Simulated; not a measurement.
# Calculated coordination and ¹⁸¹Ta quadrupole coupling for Ta5N6 at a changed volume

Cell: a structure deposited in the COD, relaxed with PBE at fixed cell and then changed (volume scaled by 1.02, ions relaxed).

Space group P6_3/mcm (No. 193); a = 5.2103, c = 10.4216 Å, γ = 120.00°.

| site | Wyckoff | site symmetry | x | y | z |
| --- | --- | --- | --- | --- | --- |
| Ta1 | 4d | 3.2 | 0.3333 | 0.6667 | 0.0000 |
| Ta5 | 6g | m2m | 0.3243 | 0.0000 | 0.2500 |
| N | 12k | ..m | 0.3397 | 0.0000 | 0.6218 |

One atom of each set is listed.

Method: Kohn–Sham DFT, PBE, plane waves and PAW, scalar-relativistic, 420 eV cutoff, Γ-centred 8×8×4 k-points, Fermi–Dirac smearing 0.05 eV.

Q(¹⁸¹Ta) = 3170 mb.

Problem. Rank these Ta sites by |C_Q|, smallest first.
A. Ta5: 6 N at 2.19–2.20 Å
B. Ta1: 6 N at 2.14 Å

Solution. B (72.1 MHz, η = 0.00), A (807 MHz, η = 0.14).

An axis of threefold or higher order runs through Ta1, so V_zz lies along it and η is zero.

With no gap above 0.1 eV, as in a metal, the gradients converge slowly in k; expect changes of a tenth or more on a denser mesh. Without spin–orbit coupling the gradients at and beside Ta can be off by some per cent, at some sites by more. With these PAW files V_zz is typically within 2 to 3 % of all-electron values, but misses above 10 % occur on Ta.

Cost: the run behind this (22 atoms in its input) took 15 s of wall time on 4 threads of AMD EPYC 9R45 (Zen 5), with a peak memory of 1.4 GiB. Command: `dft run input.yaml --threads 4 --pin off --max-ram 8192MiB --backend cpu --events-out ev --progress --plain --runs-dir out`. The host was shared with other jobs. The program was a development build.
